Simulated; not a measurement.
Charge transition levels of an added O started as a split pair with an In atom in bixbyite In2O3 (first site at 0.534, 0.500, 0.250 in fractions of the cell)

Supercell of 81 atoms (a = 10.161 Å, b = 10.161 Å, c = 10.161 Å, α = 90.00°, β = 90.00°, γ = 90.00°), the single k point (¼, ¼, ¼) without its symmetry partners, the program with PAW and plane waves, without spin–orbit coupling. Each charge state was relaxed with PBEsol; where several starts ran, each row takes the lowest. The valence top and gap of the host come from its small cell on a dense mesh, with the band extrema sought between the mesh points, lined up by the mean potential. Energies hold the monopole and alignment terms (assumed dielectric constant 9) and put the Fermi level at the host's valence top.

PBEsol (host gap 1.04 eV):

```csv
charge,energy less that of q = +1 (eV),moment (μB),nearest atoms to the placed atom or the middle of the vacant sites (Å)
+1,0.000,1.0,"O 1.37, In 2.18, In 2.24, O 2.49, O 2.72, O 2.83"
0,0.316,0 (no spin),"O 1.48, In 2.09, In 2.16, O 2.68, O 2.79, O 2.80"
−1*,2.648,0.0,"O 1.48, In 2.09, In 2.17, O 2.68, O 2.78, O 2.81"
−2*,5.306,0 (no spin),"O 1.49, In 2.09, In 2.17, O 2.69, O 2.77, O 2.79"
```

**Question.** Where do the PBEsol transition levels lie? A level (q/q′) is [E(q′) − E(q)]/(q − q′).

**Answer.** Among the charges computed, from the valence top: (+1/0) at 0.32 eV; (0/−1) at 2.33 eV (with a starred state), above the gap; (−1/−2) at 2.66 eV (with a starred state), above the gap.

* the charge sits partly or wholly in a band of the host, so this cell can't place a level with this state, and a match or miss with it says little.

A level within a few tenths of an eV of an edge may be shallow, or near the edge only because that functional's gap is too small. A cell of this size at one k point can't place a shallow carrier.

Semilocal functionals tend to spread a hole or an electron that a hybrid traps.

Each state relaxed from few starts and may have missed a lower structure; the structure can change with the charge, also beyond the atoms listed.

The alignment term reaches 0.32 eV here, and the levels are uncertain by a good part of that.

By PBEsol the host's top filled band at this k point lies 0.03 eV below the valence top and its lowest empty band 1.07 eV above the conduction edge. A charge in those bands shifts the levels by as much, and the point-charge term doesn't apply to it.

A level outside the gap means that one of its two charge states isn't stable for a Fermi level in the gap, in this cell.

The added oxygen ends up bonded to a lattice oxygen, and the 1.48 Å separation in the neutral state is that of a peroxide ion. Two oxygens then share the charge of one oxide ion, so the extra atom needs no electrons from the host. Removing an electron shortens the bond to 1.37 Å and leaves a moment of 1.0 μB, as expected if the hole sits largely in the pair's O–O π* orbitals, moving it towards superoxide. The nearest In atoms move away, consistent with weaker attraction to a less negative pair. The (+1/0) level lies in the lower part of the gap, so this structure would be a deep donor, not a source of conduction electrons.

Further electrons would have to enter the strongly antibonding σ* orbital and break the bond. The nearly unchanged O–O distance suggests that they don't. Acceptor behaviour would instead call for a separate interstitial oxide ion, a structure absent from these rows, so compensation of n-type In2O3 by excess oxygen isn't ruled out.

Run times: 8 of the runs behind this needed 2.1 to 35 s of wall time each (median 21 s), on 4 to 8 threads of AMD EPYC 7R13 or Arm Neoverse V2, plus one NVIDIA GB300 or H100 GPU for 7 of the runs. Among them: PBEsol single point (4 runs), 2.1 to 18 s each on 7 to 8 threads, plus one NVIDIA GB300 GPU for 3 of the runs; PBEsol relaxation (3 runs, 81 atoms), 23 to 35 s each on one NVIDIA GB300 or H100 GPU, with 4 to 8 threads. Launch command of the longest: `dft run in.yaml --threads 8 --pin off --max-ram 118750MiB --runs-dir r --events-out ev --progress --plain --backend cuda --devices 0,`. The times give a sense of scale, and aren't a controlled comparison. The machines were shared, so the times are rough. The program was a development build.
